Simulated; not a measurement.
# In3As polymorphs, one row open

Computed with an electronic-structure code, DFT PBE, scalar-relativistic, plane waves, PAW. All cells share a 420 eV cutoff and Γ-centred k meshes spaced at most about 0.3 Å⁻¹ (about 0.25 or finer for metals, 2π included). No spin polarisation.

Temperature and zero-point effects are left out. Rows are sorted by volume; energies count from the lowest form computed. Coordination counts In atoms around As (those within 1.25 times the shortest such distance or 1.15 times the sum of covalent radii; a plus sign parts nearer from farther groups; the shortest distance is added where it is long for a bond). The table shows 6 of 10 forms computed.

| row | form | source | atoms | coordination | V (Å³/atom) | gap on mesh (eV) | ΔE (meV/atom) |
| --- | --- | --- | --- | --- | --- | --- | --- |
| 1 | P4/mmm | invented | 4 | As 12 from 3.3 Å | 25.6 | 0 | 18 |
| 2 | Cu3Au (L1_2) type, Pm-3m | Materials Project | 4 | As 12 from 3.3 Å | 25.7 | 0 | 23 |
| 3 | Ni3Sn (D0_19) type, P6_3/mmc | invented | 8 | As 12 from 3.2 Å | 25.9 | 0 | 0 |
| 4 | A15 type, Pm-3n | invented | 8 | As 12 from 3.3 Å | 26.3 | 0 | 68 |
| 5 | Na3As type, P6_3/mmc | invented | 8 | As 5+6 | 27.5 | 0 | 57 |
| 6 | R-3m | invented | 4 | As 6 | 37.8 | 0 | ? |

The cell of row 6:

```cif
data_structure
_symmetry_space_group_name_H-M 'R-3m:H'
_symmetry_Int_Tables_number 166
_cell_length_a 6.1365
_cell_length_b 6.1365
_cell_length_c 13.9166
_cell_angle_alpha 90.000
_cell_angle_beta 90.000
_cell_angle_gamma 120.000
_cell_volume 453.85
loop_
_atom_site_label
_atom_site_type_symbol
_atom_site_symmetry_multiplicity
_atom_site_Wyckoff_symbol
_atom_site_fract_x
_atom_site_fract_y
_atom_site_fract_z
_atom_site_occupancy
In1 In 9 e 0.16667 0.33333 0.33333 1
As1 As 3 b 0.33333 0.66667 0.16667 1
```

Q: Estimate the missing energy, and say where the row ranks.

A: 295 meV/atom, which puts it above row 4, the highest in the table. Counting In atoms around As, row 6 has As 6 and the lowest form (row 3) has As 12 from 3.2 Å.

The lowest form is an invented cell; the lowest one relaxed from a database has the Cu3Au (L1_2) type, space group Pm-3m (No. 221) and lies 23 meV/atom higher.

Cells relaxed within their symmetry can be saddle points. Some structure types and database cells were kept out of the candidates from the start, so a known form may be missing.

The open R-3m framework pays heavily for its volume: at 37.8 Å³/atom it lies 295 meV/atom above the Ni3Sn type, while the five denser forms span only 68. With three In per As, much of the cohesion probably comes from delocalised In 5s–5p bonding, which an open network uses poorly; six In neighbours around each As don't make up for that loss.

Density and coordination don't order the compact forms, however. The A15 type has twelve In around As, yet lies above the less dense Na3As type. The Ni3Sn and Cu3Au types differ mainly in the stacking of similar ordered close-packed layers, which fits their small separation.

Formally, three In⁺ would balance one As³⁻, but none of the forms shows a gap. This suggests that In-derived bands overlap too broadly for a simple salt-like or lone-pair picture. The ranking doesn't establish that In3As would form at all, since decomposition into InAs, the well-known compound of this system, and metallic In isn't tested.
